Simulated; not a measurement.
Charge transition levels of Ta started on a B site in zincblende BN

Supercell of 64 atoms (a = 7.212 Å, b = 7.212 Å, c = 7.212 Å, α = 90.00°, β = 90.00°, γ = 90.00°), the single k point (¼, ¼, ¼) without its symmetry partners, the program with PAW and plane waves, without spin–orbit coupling. Each charge state was relaxed with PBEsol; other functionals are single points on PBEsol atoms; where several starts ran, each row takes the lowest. The valence top and gap of the host come from its small cell on a dense mesh, with the band extrema sought between the mesh points, lined up by the mean potential. Energies hold the monopole and alignment terms (assumed dielectric constant 7.1) and put the Fermi level at the host's valence top.

PBEsol (host gap 4.30 eV):

| charge | energy less that of q = +2 (eV) | moment (μB) | nearest atoms to the placed atom or the middle of the vacant sites (Å) |
| --- | --- | --- | --- |
| +2 | 0.000 | 0 (no spin) | N 1.84, N 1.84, N 1.84, N 1.87 |
| +1 | 2.236 | 1.0 | N 1.87, N 1.87, N 1.87, N 1.89 |
| 0 | 6.012 | 0 (no spin) | N 1.82, N 1.84, N 1.97, N 1.97 |
| −1* | 10.763 | 1.0 | N 1.85, N 1.86, N 1.98, N 1.98 |

Problem. Where do the PBEsol transition levels lie? A level (q/q′) is [E(q′) − E(q)]/(q − q′).

Solution. Among the charges computed, from the valence top: (+2/+1) at 2.24 eV; (+1/0) at 3.78 eV; (0/−1) at 4.75 eV (with a starred state), above the gap.

HSE06 (host gap 5.80 eV):

```tsv
charge	energy less that of q = +2 (eV)	moment (μB)	nearest atoms to the placed atom or the middle of the vacant sites (Å)
+2	0.000	0 (no spin)	N 1.84, N 1.84, N 1.84, N 1.87
+1	2.872	1.0	N 1.87, N 1.87, N 1.87, N 1.89
0	7.748	0 (no spin)	N 1.82, N 1.84, N 1.97, N 1.97
−1	13.572	1.0	N 1.85, N 1.86, N 1.98, N 1.98
```

Problem. Where do the HSE06 transition levels lie? A level (q/q′) is [E(q′) − E(q)]/(q − q′).

Solution. Among the charges computed, from the valence top: (+2/+1) at 2.87 eV; (+1/0) at 4.88 eV; (0/−1) at 5.82 eV, above the gap.

r²SCAN (host gap 5.01 eV):

| charge | energy less that of q = +2 (eV) | moment (μB) | nearest atoms to the placed atom or the middle of the vacant sites (Å) |
| --- | --- | --- | --- |
| +2 | 0.000 | 0 (no spin) | N 1.84, N 1.84, N 1.84, N 1.87 |
| +1 | 2.411 | 1.0 | N 1.87, N 1.87, N 1.87, N 1.89 |
| 0 | 6.786 | 0 (no spin) | N 1.82, N 1.84, N 1.97, N 1.97 |

Problem. Where do the r²SCAN transition levels lie? A level (q/q′) is [E(q′) − E(q)]/(q − q′).

Solution. Among the charges computed, from the valence top: (+2/+1) at 2.41 eV; (+1/0) at 4.38 eV.

Problem. By HSE06 the formation energies against the elements at the valence top are 4.92 eV (q = +2), 7.79 eV (q = +1), 12.66 eV (q = 0), 18.49 eV (q = −1). Which of these states is stable with the Fermi level 4.35 eV above the valence top?

Solution. E(q) + q·E_F gives 13.62 eV (q = +2), 12.14 eV (q = +1), 12.66 eV (q = 0), 14.14 eV (q = −1), so q = +1.

* the charge sits partly or wholly in a band of the host, so this cell can't place a level with this state, and a match or miss with it says little.

A level within a few tenths of an eV of an edge may be shallow, or near the edge only because that functional's gap is too small. A cell of this size at one k point can't place a shallow carrier.

Semilocal functionals tend to spread a hole or an electron that a hybrid traps, and a hybrid on PBEsol atoms lacks the distortion that traps it.

The alignment term reaches 0.98 eV here, and the levels are uncertain by a good part of that.

By PBEsol the host's top filled band at this k point lies 0.38 eV below the valence top and its lowest empty band 1.15 eV above the conduction edge. A charge in those bands shifts the levels by as much, and the point-charge term doesn't apply to it.

A level outside the gap means that one of its two charge states isn't stable for a Fermi level in the gap, in this cell.

Ta on the boron site acts as a deep double donor among the charges computed: in all three functionals (+2/+1) falls near mid-gap and (+1/0) high in the gap. Ta has two more valence electrons than B, so the +2 state is formally d⁰ Ta(V), and the next two electrons enter the Ta 5d shell, probably the e-type orbitals that a tetrahedral nitride field puts lowest. Repulsion within that shell helps separate the two levels.

The neutral state needs more care. Two electrons in a near-degenerate e pair would normally favour a triplet by Hund's rule, whereas here they were paired by construction. Its split into short and long Ta–N bonds may partly reflect that pairing. A lower triplet would bring (+1/0) down and narrow the range of the +1 state, so the preference for +1 over neutral at a Fermi level of 4.35 eV is provisional. The HSE06 (0/−1) level practically coincides with the conduction edge and establishes neither a bound acceptor state nor its absence.

Wall-clock times, where recorded: PBEsol single point (3 runs), 0.5 to 3.6 s each on 7 to 8 threads, plus one NVIDIA GB300 GPU for 2 of the runs; r2SCAN single point (6 runs), 0.9 to 30 s each on 7 to 8 threads, plus one NVIDIA GB300 GPU for 2 of the runs; PBEsol relaxation (4 runs, 64 atoms), 12 to 79 s each on 7 to 8 threads, plus one NVIDIA GB200 GPU for one of the runs; HSE06 single point (7 runs), 9.3 s to 12 min each on 7 to 8 threads, plus one NVIDIA GB200 or GB300 GPU for 3 of the runs. They ran on 7 to 8 threads of Arm Neoverse V2 (where recorded), plus one NVIDIA GB200 or GB300 GPU for 8 of the runs. Launch command of the longest: `dft run in.yaml --threads 8 --pin off --max-ram 118750MiB --runs-dir r --events-out ev --progress --plain --backend cuda --devices 0,`. The times give a sense of scale, and aren't a controlled comparison. Some machines were shared, so the times are rough. The program was a development build.
